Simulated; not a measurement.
The calculation used DFT PBE, scalar-relativistic, plane waves, PAW. All cells share a 420 eV cutoff and Γ-centred k meshes spaced at most about 0.3 Å⁻¹ (about 0.25 or finer for metals, 2π included). No spin polarisation.

These are static total energies at zero pressure.

**Question.** Order these relaxed structures of GaBiSe4 by energy, lowest first, with the energy over the lowest of them.
A.

```
Ga Bi Se
1.0
     5.62300    0.00000    0.00000
     0.00000    4.21893    0.00000
    -2.18458    0.00000    7.05167
Ga Bi Se
1 1 4
Direct
  0.00000 0.00000 0.00000
  0.00000 0.50000 0.50000
  0.27951 0.50000 0.92204
  0.72049 0.50000 0.07796
  0.75446 0.00000 0.66371
  0.24554 0.00000 0.33629
```

B.

```
Ga Bi Se
1.0
     4.80333    0.00000    0.00000
    -2.40166    4.15981    0.00000
     0.00000    0.00000    7.51506
Ga Bi Se
1 1 4
Direct
  0.00000 0.00000 0.50000
  0.00000 0.00000 0.00000
  0.33333 0.66667 0.76210
  0.33333 0.66667 0.23790
  0.66667 0.33333 0.76210
  0.66667 0.33333 0.23790
```

**Answer.** A (0 meV/atom), B (461 meV/atom). Forms: A P2/m; B P6/mmm. Counting Se atoms around Bi and Ga (those within 1.25 times the shortest such distance or 1.15 times the sum of covalent radii; a plus sign parts nearer from farther groups; the shortest distance is added where it is long for a bond): A has Ga 2+4, Bi 6; B has Ga 12 from 3.4 Å, Bi 12 from 3.3 Å. A holds Se–Se pairs (shortest 2.41 Å); in B the shortest Se–Se distance is 2.77 Å, near bonding range too. Both come from invented guesses. The lowest form computed isn't among them: it has space group P2/c (No. 13), 33.6 Å³/atom and lies 24 meV/atom below the best shown.

These runs have no spin–orbit coupling, which can matter for Bi. Cells relaxed within their symmetry can be saddle points. Some types were kept out of the candidates beforehand, so the set may lack a known form.
